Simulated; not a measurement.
Method: DFT PBE, scalar-relativistic, plane waves, PAW. Settings: cutoff 420 eV, Γ-centred meshes spaced at most about 0.3 Å⁻¹, and about 0.25 Å⁻¹ or finer for metals (2π included), Gaussian smearing. No spin polarisation.

All energies are static (0 K, no zero-point motion).

Question: Order these relaxed structures of Sr3Al2O by energy, lowest first, with the energy over the lowest of them.
A.

```cif
data_structure
_symmetry_space_group_name_H-M 'R-3m:H'
_symmetry_Int_Tables_number 166
_cell_length_a 7.2198
_cell_length_b 7.2198
_cell_length_c 10.8811
_cell_angle_alpha 90.000
_cell_angle_beta 90.000
_cell_angle_gamma 120.000
_cell_volume 491.20
loop_
_atom_site_label
_atom_site_type_symbol
_atom_site_symmetry_multiplicity
_atom_site_Wyckoff_symbol
_atom_site_fract_x
_atom_site_fract_y
_atom_site_fract_z
_atom_site_occupancy
Sr1 Sr 9 e 0.00000 0.50000 0.00000 1
Al1 Al 6 c 0.33333 0.66667 0.77647 1
O1 O 3 b 0.33333 0.66667 0.16667 1
```

B.

```cif
data_structure
_symmetry_space_group_name_H-M 'P-3m1'
_symmetry_Int_Tables_number 164
_cell_length_a 5.0552
_cell_length_b 5.0552
_cell_length_c 7.0281
_cell_angle_alpha 90.000
_cell_angle_beta 90.000
_cell_angle_gamma 120.000
_cell_volume 155.54
loop_
_atom_site_label
_atom_site_type_symbol
_atom_site_symmetry_multiplicity
_atom_site_Wyckoff_symbol
_atom_site_fract_x
_atom_site_fract_y
_atom_site_fract_z
_atom_site_occupancy
Sr1 Sr 2 d 0.66667 0.33333 0.12350 1
Sr2 Sr 1 b 0.00000 0.00000 0.50000 1
Al1 Al 2 d 0.66667 0.33333 0.60027 1
O1 O 1 a 0.00000 0.00000 0.00000 1
```

Answer: A (0 meV/atom), B (319 meV/atom). Forms: A R-3m; B P-3m1. Counting Al or Sr atoms around O (for each partner element, those within 1.25 times its shortest distance or 1.15 times the sum of covalent radii, where it is the nearest in units of that sum or under 1.3; a plus sign parts groups by distance over the sum of covalent radii): A has O 6; B has O 6+2. Both come from invented guesses.

A magnetic state wasn't ruled out in cells without spin, among them R-3m. Cells relaxed within their symmetry can be saddle points. Some structure types and database cells were kept out of the candidates from the start, so a known form may be missing.
